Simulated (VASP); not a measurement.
The system is ZrNi3.

```
Zr Ni
1.0
     3.91977    0.00000    0.00000
    -1.95988    3.39462    0.00000
     0.00000    0.00000    4.52640
Zr Ni
1 3
Direct
  0.00000 0.00000 0.50000
  0.33333 0.66667 0.00000
  0.66667 0.33333 0.00000
  0.00000 0.00000 0.00000
```

The cell was built by a generator and needn't be a form met in nature.

- Program: VASP 6.6.1
- Task: relaxation of cell and atoms
- Functional: RPBE
- Potentials or basis: VASP PAW PBE potentials, release 64 (Zr_sv, Ni)
- Cutoff: 600 eV
- k mesh: 8 × 8 × 6
- Occupations: methfessel-paxton, width 0.2 eV
- Spin: collinear spin, ferromagnetic start
- Starting moments: [0.0, 1.0, 1.0, 1.0] μB

At the start: pressure 17.7 GPa; volume 15.06 Å³/atom.

Where does the relaxation end?

Over 5 steps the energy falls by 95.1 meV/atom and the volume is 16.82 Å³/atom (+11.7 %); space group P6/mmm (No. 191, to 0.05 Å); moment 0.00 μB per cell.

Step by step:
| step | energy change (eV) | largest force (eV/Å) | pressure (GPa) | volume (Å³) |
| --- | --- | --- | --- | --- |
| 1 | 0.0000 | 0.0000 | 17.68 | 60.23 |
| 2 | -0.0406 | 0.0000 | -11.00 | 75.85 |
| 3 | -0.3800 | 0.0000 | -0.47 | 67.53 |
| 4 | -0.3802 | 0.0000 | -0.10 | 67.36 |
| 5 | -0.3806 | 0.0000 | -0.03 | 67.27 |

Final structure:
```cif
data_structure
_symmetry_space_group_name_H-M 'P 1'
_symmetry_Int_Tables_number 1
_cell_length_a 4.1024
_cell_length_b 4.1024
_cell_length_c 4.6155
_cell_angle_alpha 90.000
_cell_angle_beta 90.000
_cell_angle_gamma 120.000
_cell_volume 67.27
loop_
_atom_site_label
_atom_site_type_symbol
_atom_site_fract_x
_atom_site_fract_y
_atom_site_fract_z
_atom_site_occupancy
Zr1 Zr 0.00000 0.00000 0.50000 1
Ni1 Ni 0.33333 0.66667 0.00000 1
Ni2 Ni 0.66667 0.33333 0.00000 1
Ni3 Ni 0.00000 0.00000 0.00000 1
```

Caveat: the PAW data sets were made with another functional, which shifts forces and pressure a little.

Cost: the RPBE cell relaxation behind this (4 atoms in its input) took 22 min (wall time) on one MPI rank of AMD EPYC 7571. The command was `mpirun -np 1 vasp_std > vasp.out`. The host was shared, so the time is rough.
